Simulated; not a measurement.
Space group P4/mmm (No. 123). a = 3.011 Å, b = 3.011 Å, c = 8.520 Å, α = 90.00°, β = 90.00°, γ = 90.00°
```
atom  site  symmetry       x       y       z
  Ti    1a     4/mmm  0.0000  0.0000  0.0000
  Ti    2h       4mm  0.5000  0.5000  0.2599
  Ti    1b     4/mmm  0.0000  0.0000  0.5000
   N    2g       4mm  0.0000  0.0000  0.2483
   N    1d     4/mmm  0.5000  0.5000  0.5000
   O    1c     4/mmm  0.5000  0.5000  0.0000
```

Equation of state of this Ti$_{4}$N$_{3}$O structure (not necessarily the ground state), with shape and atoms relaxed at each volume where symmetry leaves them free. It has no gap at any of these volumes. These are results of DFT PBE, scalar-relativistic, plane waves, PAW, not measurements.

Plane waves to 420 eV, a k mesh through Γ of 12×12×6 on the computed 8-atom cell and Gaussian smearing (0.10 eV); no spin polarisation.

```json
{"V (Å³/atom)": "8.787", "E − E(largest V) (meV/atom)": "9.17", "P (GPa)": "29.72"}
{"V (Å³/atom)": "9.077", "E − E(largest V) (meV/atom)": "-33.80", "P (GPa)": "18.16"}
{"V (Å³/atom)": "9.367", "E − E(largest V) (meV/atom)": "-57.50", "P (GPa)": "8.34"}
{"V (Å³/atom)": "9.656", "E − E(largest V) (meV/atom)": "-64.79", "P (GPa)": "0.00"}
{"V (Å³/atom)": "9.946", "E − E(largest V) (meV/atom)": "-58.19", "P (GPa)": "-7.07"}
{"V (Å³/atom)": "10.236", "E − E(largest V) (meV/atom)": "-39.79", "P (GPa)": "-13.07"}
{"V (Å³/atom)": "10.622", "E − E(largest V) (meV/atom)": "0.00", "P (GPa)": "-19.64"}
```

Task: Fit a third-order Birch–Murnaghan equation, E = E0 + (9V0B0/16)·[(x − 1)³B0' + (x − 1)²(6 − 4x)] with x = (V0/V)^(2/3), to E(V).

Result: V0 = 9.66 Å³/atom, B0 = 256 GPa, B0' = 4.5.

The cell was found from a structure generator's guess, not taken from experiment.

Run time: one of the runs behind this, the PBE cell relaxation (8 atoms in its input), took 3 min of wall time on one thread of Intel Xeon at 2.7 GHz, with a peak memory of 0.6 GiB. Command: `dft run input.yaml --threads 1 --pin off --max-ram 2560MiB --backend cpu --events-out ev --progress --plain --runs-dir out`. The host was shared, and the program was a development build.
